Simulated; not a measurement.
Theory: DFT PBE, scalar-relativistic, plane waves, PAW. All cells share a 420 eV cutoff and Γ-centred k meshes spaced about 0.3 Å⁻¹ or finer (0.25 for metals, 2π included). No spin polarisation in the final relaxations.

Each of these unrelaxed guesses is relaxed in cell and atoms within its symmetry. A guess keeps its type if space group and coordination stay and the shape of the cell changes little (axis ratios within about 15 %, angles within 6°); the volume may change.

1. CdGa2O2

```
Cd Ga O
1.0
     3.60613    0.00000    0.00000
    -1.80307    3.12300    0.00000
     0.00000    0.00000    6.23718
Cd Ga O
1 2 2
Direct
  0.00000 0.00000 0.00000
  0.66667 0.33333 0.71874
  0.33333 0.66667 0.28126
  0.33333 0.66667 0.62912
  0.66667 0.33333 0.37088
```

2. IrPt2

```
Ir Pt
1.0
     2.75000    0.00000    0.00000
     0.00000    2.75000    0.00000
     0.00000    0.00000   11.67000
Ir Pt
2 4
Cartesian
  0.0000 1.3750 10.6975
  1.3750 0.0000 0.9725
  0.0000 1.3750 6.8075
  1.3750 0.0000 4.8625
  0.0000 1.3750 2.9175
  1.3750 0.0000 8.7525
```

3. Nb2PdSe5

```
Nb Pd Se
1.0
    -2.49815    4.21621    4.49721
     2.49815   -4.21621    4.49721
     2.49815    4.21621   -4.49721
Nb Pd Se
2 1 5
Direct
  0.00000 0.00000 0.00000
  0.50000 0.00000 0.50000
  0.50000 0.50000 0.00000
  0.59670 0.76705 0.82965
  0.06260 0.23295 0.82965
  0.40330 0.23295 0.17035
  0.93740 0.76705 0.17035
  0.00000 0.50000 0.50000
```

4. IrPt2

```
Ir Pt
1.0
     2.75000    0.00000    0.00000
    -1.37500    2.38157    0.00000
     0.00000    0.00000   13.48000
Ir Pt
2 4
Direct
  0.33333 0.66667 0.91667
  0.66667 0.33333 0.08333
  0.00000 0.00000 0.25000
  0.33333 0.66667 0.41667
  0.66667 0.33333 0.58333
  0.00000 0.00000 0.75000
```

5. Zn2CdSeS2

```
Zn Cd Se S
1.0
     3.86400    0.00000    0.00000
    -1.93200    3.34632    0.00000
     0.00000    0.00000    9.46600
Zn Cd Se S
2 1 1 2
Direct
  0.33333 0.66667 0.33330
  0.66667 0.33333 0.66670
  0.00000 0.00000 0.00000
  0.66667 0.33333 0.91670
  0.00000 0.00000 0.25000
  0.33333 0.66667 0.58330
```

Question: Which guesses survive the relaxation?

Answer: Guesses 2, 4 and 5 keep their type.

| guess | kept | start group | end group | V start (Å³/atom) | V end | b/a and c/a, end over start | nearest neighbours start | nearest neighbours end |
| --- | --- | --- | --- | --- | --- | --- | --- | --- |
| 1 | no | P-3m1 | P-3m1 | 14.0 | 15.6 | 1.00, 1.74 | Cd 12, Ga 4, O 4 | Cd 12, Ga 3, O 3 |
| 2 | yes | P4/nmm | P4/nmm | 14.7 | 15.3 | 1.00, 1.02 | Ir 12, Pt 12 | Ir 12, Pt 12 |
| 3 | no | Immm | Immm | 23.7 | 26.4 | 0.70, 1.34 | Nb 2/6, Pd 6, Se 2/5 | Nb 6, Pd 2, Se 2 |
| 4 | yes | P-3m1 | P-3m1 | 14.7 | 15.3 | 1.00, 1.00 | Ir 12, Pt 12 | Ir 12, Pt 12 |
| 5 | yes | P3m1 | P3m1 | 20.4 | 23.1 | 1.00, 1.02 | Cd 4, S 4, Se 4, Zn 4 | Cd 4, S 4, Se 4, Zn 4 |

Neighbours count within 15 % of an atom's shortest distance; end groups are read at 0.02 Å (0.05 Å in metals).

Weakly bound directions are ill-defined at this level, which has no dispersion term (CdGa2O2 P-3m1, Nb2PdSe5 Immm). Spin–orbit coupling, which can matter for Ir and Pt, is left out. With atoms moved at random, IrPt2 P4/nmm came back. Without a clear test, and held by symmetry: CdGa2O2 P-3m1, Nb2PdSe5 Immm, IrPt2 P-3m1 and Zn2CdSeS2 P3m1.

In counts of neighbours, a slash parts the counts of unlike sites.

Time and hardware: 10 of the runs behind this (inputs of 5 to 8 atoms; 1 unconverged or failed) lasted 16 s to 4.5 min of wall time each (median 73 s), on one thread of various Arm Neoverse and Intel Xeon processors. Launch command: `dft run input.yaml --threads 1 --pin off --max-ram 2560MiB --backend cpu --events-out ev --progress --plain --runs-dir out`. The hosts were shared with other jobs. The program was a development build.
